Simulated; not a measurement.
## Does the structure type survive?

Computed with DFT PBE, scalar-relativistic, plane waves, PAW. Settings: cutoff 420 eV, Γ-centred meshes no coarser than 0.19 Å⁻¹ for metals and 0.3 Å⁻¹ for insulators (2π included), Gaussian smearing.

Each formula is placed on the named type at a guessed volume, then cell and atoms relax at zero pressure without lowering the symmetry. Keeping the type says nothing about stability against other structures or lower symmetry. Neighbours of unlike kind (in an element, all neighbours) are counted within 25 % of the shortest distance of their pair. The atoms listed around a site end at a clear gap in distance instead, so their number can differ.

Weakly bound directions are ill-defined at this level, which has no dispersion term.

Question: Ba on the dhcp type (P6_3/mmc, No. 194): does the type hold?

Answer: Yes: a = 4.492 Å, c = 14.671 Å. Ba on Wyckoff site a (2 atoms of the primitive cell) is coordinated by 12 Ba at 4.49 Å; Ba on Wyckoff site d (2 atoms of the primitive cell) has 12 Ba at 4.49 Å.

Question: Does CsCaBr3 keep the calcite type (R-3c, No. 167), with Cs for Ca, Ca for C, Br for O?

Answer: Only loosely: it keeps the symmetry, but the neighbours change from Cs 6 Ca; Cs 6 Br; Ca 6 Cs; Ca 3 Br; Br 2 Cs; Br 1 Ca to Cs 8 Ca; Cs 6 Br; Ca 8 Cs; Ca 3 Br; Br 2 Cs; Br 1 Ca. It has a = 8.802 Å, c = 23.831 Å. Around Cs lie 6 Br at 3.64 Å; Ca has 3 Br at 2.71 Å; Br is coordinated by 1 Ca at 2.71 Å.

Question: Does K4BeP2 keep the K2NiF4 type (I4/mmm, No. 139), with Be for Ni, P for K, K for F?

Answer: No. It keeps the space group, but the neighbours change from K 1.5 Be; K 4.5 P; Be 6 K; Be 8 P; P 9 K; P 4 Be to K 1.5 Be; K 2.5 P; Be 6 K; Be 8 P; P 5 K; P 4 Be, with a = 6.297 Å, c = 14.978 Å. Around K on Wyckoff site c (2 atoms of the primitive cell) lie 2 Be at 3.15 Å and 4 P at 3.33 Å; K on Wyckoff site e (2 atoms of the primitive cell) has 1 P at 3.04 Å and 1 Be at 3.37 Å; Be has 4 K at 3.15 Å and 2 K at 3.37 Å.

Question: Does RuS2 keep the 2H molybdenite type (P6_3/mmc, No. 194), with Ru for Mo?

Answer: Yes: a = 3.327 Å, c = 12.199 Å. Ru is coordinated by 6 S at 2.38 Å; S has 3 Ru at 2.38 Å and 1 S at 2.81 Å (next S at 3.33 Å).

Run times: 4 timed runs behind this (PBE cell relaxation; inputs of 4 to 10 atoms) needed 51 s to 2.5 min of wall time each, on one thread of various Arm Neoverse and Intel Xeon processors (where recorded). Launch command of the longest: `dft run input.yaml --threads 1 --pin off --max-ram 2560MiB --backend cpu --events-out ev --progress --plain --runs-dir out`. Some hosts were shared, so the times are rough. The program was a development build.
